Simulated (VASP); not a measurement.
# InP: transport in the constant relaxation-time approximation

InP, F-43m (no. 216), 2 atoms in the cell. PBEsol, Boltzmann transport, constant relaxation time; PAW potentials In_d, P (PBE set).

Dense mesh (KPOINTS_ELPH): 34 × 34 × 34.

## Input

INCAR:
```
PREC = Accurate ; ENCUT = 410
EDIFF = 1E-8 ; LREAL = False
LASPH = True ; LWAVE = False
LCHARG = False ; ALGO = Normal
NELM = 100 ; ISMEAR = 0
SIGMA = 0.01 ; EFERMI = MIDGAP
GGA = PS ; ELPH_MODE = TRANSPORT
ELPH_SCATTERING_APPROX = CRTA ; TRANSPORT_RELAXATION_TIME = 1E-14
ELPH_ISMEAR = -24 ; ELPH_SELFEN_TEMPS = 200 300 400 600 800
ELPH_SELFEN_CARRIER_DEN = -1e19 -1e18 -1e16 1e16 1e18 1e19 ; TRANSPORT_NEDOS = 5001
ELPH_FERMI_NEDOS = 5001 ; KPAR = 4
ELPH_NBANDS = 25
```

KPOINTS:
```
Automatic mesh
0
Gamma
  11 11 11
  0 0 0
```

KPOINTS_ELPH:
```
Automatic mesh
0
Gamma
  34 34 34
  0 0 0
```

POSCAR:
```
InP
1.0
    0.0000000000      2.9305000000      2.9305000000
    2.9305000000      0.0000000000      2.9305000000
    2.9305000000      2.9305000000      0.0000000000
In P
1 1
Direct
    0.0000000000      0.0000000000      0.0000000000
    0.7500000000      0.7500000000      0.7500000000
```

Commands:
```
cat potpaw_PBE.64/In_d/POTCAR potpaw_PBE.64/P/POTCAR > POTCAR
mpirun -np 4 vasp_std > vasp.out
```

## Result

- Electron mobility at 300 K (cm^2/(V s)): 326
- Hole mobility at 300 K (cm^2/(V s)): 42
- Electrons less holes for that mobility (10^18 cm^-3): 0.01
- Holes less electrons for that mobility (10^18 cm^-3): 0.01
- Seebeck coefficient under electron doping at 300 K (uV/K): -492
- Seebeck coefficient under hole doping at 300 K (uV/K): 927

Transport by carrier density, chemical potential or approximation:

| approximation | T (K) | electrons less holes (cm^-3) | conductivity (S/m) | mobility (cm^2/(V s)) | Seebeck (uV/K) |
|---|---|---|---|---|---|
| CRTA | 300 | -1.00e+19 | 6.76e+03 | 42.2 | 334.8 |
| CRTA | 300 | -1.00e+18 | 679 | 42.4 | 531.1 |
| CRTA | 300 | -1.00e+16 | 6.8 | 42.4 | 927.2 |
| CRTA | 300 | 1.00e+16 | 52.2 | 326 | -492.4 |
| CRTA | 300 | 1.00e+18 | 5.07e+03 | 316 | -152.8 |
| CRTA | 300 | 1.00e+19 | 3.26e+04 | 203 | -40.9 |

Limits: Conductivity, mobility and heat conductivity scale with the typed relaxation time, here the same at all temperatures, so the change of scattering with temperature is missing; runs without spin-orbit coupling miss its shifts and splittings of the bands, which are large with heavy elements; mobilities and Seebeck coefficients hold at a net 1e+16 electrons or 1e+16 holes per cm3, the lowest densities typed.

VASP 6.6.1 took 178 s on 4 cores (AMD EPYC 7R13 (Zen 3)), a shared host.
